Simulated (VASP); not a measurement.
BiTeI:

```
CELL_PARAMETERS angstrom
4.33920 0.00000 0.00000
-2.16960 3.75786 0.00000
0.00000 0.00000 6.85400
ATOMIC_POSITIONS crystal
Bi 0.00000 0.00000 0.91995
Te 0.66667 0.33333 0.66639
I 0.33333 0.66667 0.23296
```

The cell was built by a generator and needn't be a form met in nature.

Base run:

```yaml
Program: VASP 6.6.1
Functional: PBEsol
Potentials_or_basis: VASP PAW PBE potentials, release 64 (Bi_d, Te, I)
Cutoff: 400 eV
k_mesh: 10 × 10 × 6
Occupations: gaussian, width 0.01 eV
Spin: no spin polarisation
```

Its results: band gap on the k mesh 1.09 eV, direct; pressure -0.8 GPa; largest force 0.232 eV/Å.

Problem. The run is repeated on the same cell with these changes: functional from PBEsol to PBE; further incar settings from ALGO = Fast; EDIFF = 1e-07; NBANDS = 21 to ALGO = Fast; EDIFF = 1e-07. What comes out?

Solution. Band gap on the k mesh 1.15 eV, direct; pressure 1.3 GPa; largest force 0.122 eV/Å.

Caveats: spin-orbit coupling is left out, which as a rule narrows the gap of such compounds by several tenths of an eV; this functional lacks dispersion, which binds the layers, so the pressure and a relaxed spacing across them are unreliable; the PAW data sets were made with another functional, which shifts forces and pressure a little (some runs).

A k mesh can miss the band edges.

Wall-clock times with 3 atoms in the input: PBE single point, 66 s; PBEsol single point, 69 s. They ran on one MPI rank of AMD EPYC 9R45 (Zen 5). Launch command: `mpirun -np 1 vasp_std > vasp.out`. Each time covers all that its run computed. The hosts were shared with other jobs.
